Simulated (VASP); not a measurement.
# PbS, relaxation of the atoms: which settings are enough?

PbS, P1 (no. 1), 8 atoms in the cell. PBE, relaxation of the atoms; PAW potentials Pb_d, S (PBE set). VASP 6.6.1.

Wanted: energy within 1 meV/atom; two shortest distances of each atom within 0.01 Å.

Energy: the end points lie up to 15 meV/atom apart, so some runs ended in another structure or stopped before they left it.

POSCAR:
```
PbS
1.0
   -6.1345465300      3.5417820900      3.7881670000
    6.1345465300     -3.5417820900      3.7881670000
    2.0448488400      3.5417820900     -3.7881670000
Pb S
4 4
Direct
    0.0048800000      0.0083120000      0.0115570000
    0.5067590000      0.4958160000     -0.0011800000
    0.5028400000     -0.0000270000      0.5005530000
   -0.0009000000      0.5059750000      0.4994840000
    0.4044870000      0.5702350000      0.4879480000
    0.9082030000      0.0842710000      0.5022310000
    0.9080480000      0.5738720000     -0.0138200000
    0.4323520000      0.0948790000      0.0132270000
```

The series start from Force threshold EDIFFG (eV/Å): -0.02; Electronic threshold EDIFF (eV): 1e-6; Relaxation method: conjugate gradient, POTIM 0.5; Mixing and least electronic steps: default. Each series keeps the choices made before it, and each single choice may use up half of a tolerance.

## Force threshold EDIFFG (eV/Å)

| Force threshold EDIFFG (eV/Å) | Energy less reference (meV/atom) | Two shortest distances of each atom, largest deviation (Å) | Time (s) |
|---|---|---|---|
| -0.1 | 0.6 | 0.015 | 82 |
| -0.05 | 0.1 | 0.009 | 90 |
| -0.03 | 0.0 | 0.004 | 89 |
| -0.02 | 0.0 | 0.001 | 94 |
| -0.01 | 0.0 | 0.002 | 114 |
| -0.005 | 0.0 | 0.000 | 113 |
| -0.002 (reference) | 0.0 | 0.000 | 112 |

Chosen: -0.03, the loosest value from which every tighter one stays within half of the tolerance.

## Electronic threshold EDIFF (eV)

| Electronic threshold EDIFF (eV) | Energy less reference (meV/atom) | Two shortest distances of each atom, largest deviation (Å) | Time (s) |
|---|---|---|---|
| 0.001 | 0.0 | 0.004 | 105 |
| 0.0001 | 0.0 | 0.002 | 80 |
| 1e-5 | 0.0 | 0.001 | 114 |
| 1e-6 | 0.0 | 0.002 | 89 |
| 1e-7 (reference) | 0.0 | 0.000 | 129 |

Chosen: 0.001.

The chosen value ran slower here than the next tighter one.

## Relaxation method

| Relaxation method | Energy less reference (meV/atom) | Two shortest distances of each atom, largest deviation (Å) |
|---|---|---|
| conjugate gradient, POTIM 0.5 | 0.0 | 0.000 |
| conjugate gradient, POTIM 0.2 | 0.1 | 0.005 |
| conjugate gradient, POTIM 1.0 | 0.0 | 0.002 |
| quasi-Newton, POTIM 0.5 | 14.7 | 0.183 |
| quasi-Newton, POTIM 0.3, 10 steps kept | 14.9 | 0.181 |
| quasi-Newton, POTIM 0.5, at least 5 electronic steps | 14.9 | 0.185 |
| damped dynamics, POTIM 0.2, SMASS 0.4 | 0.3 | 0.013 |
| damped dynamics, POTIM 0.4, SMASS 0.8 | 0.2 | 0.012 |
| velocity quench, POTIM 0.1 | 0.1 | 0.009 |

Chosen: conjugate gradient, POTIM 1.0; it ran faster than the first row here, though the host's load varied.

## Mixing and least electronic steps

| Mixing and least electronic steps | Energy less reference (meV/atom) | Two shortest distances of each atom, largest deviation (Å) |
|---|---|---|
| default | 0.0 | 0.000 |
| MAXMIX 40 | 0.1 | 0.003 |
| NELMIN 4 | 0.0 | 0.001 |
| NELMIN 4, MAXMIX 40 | 0.0 | 0.001 |
| ALGO Fast | 0.2 | 0.006 |

Chosen: MAXMIX 40; it ran faster than the first row here, though the host's load varied.

## All choices together

| Input | Energy less reference (meV/atom) | Two shortest distances of each atom, largest deviation (Å) |
|---|---|---|
| program defaults (naive) | 0.2 | 0.005 |
| chosen settings | 0.1 | 0.005 |
| reference settings throughout | 0.0 | 0.000 |

The tolerance is met.

## The input

INCAR:
```
SYSTEM = PbS
ALGO = Normal ; EDIFF = 0.001
EDIFFG = -0.03 ; ENCUT = 300
IBRION = 2 ; ISIF = 2
ISMEAR = 0 ; KPAR = 8
LASPH = .True. ; LCHARG = .False.
LREAL = .False. ; LWAVE = .False.
MAXMIX = 40 ; NELM = 100
NSW = 150 ; POTIM = 1.0
PREC = Normal ; SIGMA = 0.05
```

KPOINTS:
```
k-points
0
Gamma
  3 3 4
```

Commands:
```
cat potpaw_PBE.64/Pb_d/POTCAR potpaw_PBE.64/S/POTCAR > POTCAR
mpirun -np 8 vasp_std > vasp.out
```

The naive input happens to agree within the tolerance here, in 54 s.

Limits: the start was distorted on purpose (atoms moved at random), so the space group given is the start's and not the crystal's.

The chosen input took VASP 6.6.1 67 s on 8 cores (Intel Xeon 6975P-C (Granite Rapids)), a shared host.

## An input that fails: ionic step far too long

VASP's message: internal error in: us.F  at line: 1398 internal ERROR SETYLM_AUG: -9 -52 33 33 -10 1 -53 If you are not a developer, you should not encounter this problem. Please submit a bug report.

Changes against the starting input:
```
- NELM = 100
- IBRION = 2
- NSW = 150
- POTIM = 0.5
+ NELM = 60
+ IBRION = 3
+ NSW = 30
+ POTIM = 5.0
+ SMASS = 0.4
```
